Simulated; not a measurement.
Charge transition levels of Ge started on a Sr site in rocksalt SrO

Supercell of 64 atoms (a = 10.245 Å, b = 10.245 Å, c = 10.245 Å, α = 90.00°, β = 90.00°, γ = 90.00°), the single k point (¼, ¼, ¼) without its symmetry partners, the program with PAW and plane waves, without spin–orbit coupling. Each charge state was relaxed with PBEsol; other functionals are single points on PBEsol atoms; where several starts ran, each row takes the lowest. The valence top and gap of the host come from its small cell on a dense mesh, with the band extrema sought between the mesh points, lined up by the mean potential. Energies hold the monopole and alignment terms (assumed dielectric constant 14.5) and put the Fermi level at the host's valence top.

PBEsol (host gap 3.20 eV):

| charge | energy less that of q = +2 (eV) | moment (μB) | nearest atoms to the placed atom or the middle of the vacant sites (Å) |
| --- | --- | --- | --- |
| +2 | 0.000 | 0 (no spin) | O 2.03, O 2.04, O 2.04, O 2.06, O 2.07, O 2.09 |
| +1 | 0.445 | 1.0 | O 1.88, O 1.88, O 1.88, O 3.09, O 3.09, O 3.09 |
| 0 | 1.514 | 0 (no spin) | O 2.03, O 2.03, O 2.03, O 3.14, O 3.14, O 3.14 |
| −1* | 5.229 | 1.0 | O 2.02, O 2.03, O 2.03, O 3.13, O 3.13, O 3.13 |

(1) Where do the PBEsol transition levels lie? A level (q/q′) is [E(q′) − E(q)]/(q − q′).

HSE06 (host gap 4.79 eV):

```csv
charge,energy less that of q = +2 (eV),moment (μB),nearest atoms to the placed atom or the middle of the vacant sites (Å)
+2,0.000,0 (no spin),"O 2.03, O 2.04, O 2.04, O 2.06, O 2.07, O 2.09"
+1,1.493,1.0,"O 1.88, O 1.88, O 1.88, O 3.09, O 3.09, O 3.09"
0,3.616,0 (no spin),"O 2.03, O 2.03, O 2.03, O 3.14, O 3.14, O 3.14"
```

(2) Where do the HSE06 transition levels lie? A level (q/q′) is [E(q′) − E(q)]/(q − q′).

(3) By HSE06 the formation energies against the elements at the valence top are 0.30 eV (q = +2), 1.80 eV (q = +1), 3.91 eV (q = 0). Which of these states is stable with the Fermi level 1.20 eV above the valence top?

* the charge sits partly or wholly in a band of the host, so this cell can't place a level with this state, and a match or miss with it says little.

A level within a few tenths of an eV of an edge may be shallow, or near the edge only because that functional's gap is too small. A cell of this size at one k point can't place a shallow carrier.

Semilocal functionals tend to spread a hole or an electron that a hybrid traps, and a hybrid on PBEsol atoms lacks the distortion that traps it.

By PBEsol the host's top filled band at this k point lies 0.20 eV below the valence top and its lowest empty band 0.50 eV above the conduction edge. A charge in those bands shifts the levels by as much, and the point-charge term doesn't apply to it.

A level outside the gap means that one of its two charge states isn't stable for a Fermi level in the gap, in this cell.

Results:

(1) Among the charges computed, from the valence top: (+2/+1) at 0.45 eV; (+1/0) at 1.07 eV; (0/−1) at 3.72 eV (with a starred state), above the gap.

(2) Among the charges computed, from the valence top: (+2/+1) at 1.49 eV; (+1/0) at 2.12 eV.

(3) E(q) + q·E_F gives 2.70 eV (q = +2), 3.00 eV (q = +1), 3.91 eV (q = 0), so q = +2 (charges beyond the list could lie lower).

Germanium on the strontium site acts as a deep double donor, with the neutral, +1 and +2 states corresponding formally to Ge(II), Ge(III) and Ge(IV). The electrons removed are probably those of a Ge 4s–O 2p antibonding lone pair. In the neutral state this pair favours an off-centre ion, as does the small size of germanium beside strontium, with three oxygens at 2.03 Å and the next at 3.14 Å. Taking one electron away shortens the close contacts to 1.88 Å, as expected when antibonding charge is lost. Taking the second draws six oxygens to similar distances, and sharing the bonding among more neighbours lengthens the shortest contacts again.

Both functionals leave a Fermi-level window for Ge(III), so the computed states show no valence skipping, though heavier s¹ ions often disproportionate. HSE06 places both levels further above the valence top, probably because it lowers the O 2p band edge more than the germanium state. The formation energies against the elements don't establish solubility, which also depends on competing germanium oxides and germanates.

Wall-clock times: PBEsol single point (6 runs), 0.3 to 30 s each on 7 to 8 threads, plus one NVIDIA GB300 GPU for 2 of the runs; PBEsol relaxation (4 runs, 64 atoms), 6.2 to 22 s each on one NVIDIA GB200 or GB300 GPU, with 8 threads; HSE06 single point (9 runs), 3.9 s to 7.2 min each on 2 to 8 threads, plus one NVIDIA GB200 or GB300 GPU for 5 of the runs. They ran on 2 to 8 threads of Arm Neoverse V2 (where recorded), plus one NVIDIA GB200 or GB300 GPU for 11 of the runs. This isn't a like-for-like benchmark. Some machines were shared, and the program was a development build.
